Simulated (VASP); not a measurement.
ZrO2, a slab with vacuum:

```
Zr O
1.0
     3.13090    0.00000    0.00000
    -1.56545    2.71144    0.00000
     0.00000    0.00000   29.69126
Zr O
1 2
Cartesian
  0.0000 1.8076 9.0000
  1.5654 0.9038 10.1559
  1.5654 0.9038 7.8441
```

The cell was built by a generator and needn't be a form met in nature.

Program: VASP 6.6.1. Alike in all runs: task single point; potentials or basis VASP PAW PBE potentials, release 64 (Zr_sv, O); no spin polarisation; cell as given; cutoff (eV) 520; smearing gaussian 0.01 eV. Hardware: 1 thread of Intel(R) Xeon(R) 6975P-C (Granite Rapids) (shared host).

Question: Order these runs on this cell by their wall time, lowest first.
A. level HSE06; k mesh 6 × 6 × 1; exchange at q = 0 truncated; grid for exact exchange (PRECFOCK) Normal; screening parameter 0.2079 1/A
B. level PBE; k mesh 12 × 12 × 1
C. level r2SCAN; k mesh 12 × 12 × 1

Answer: B (86 s), C (270 s), A (2000 s).
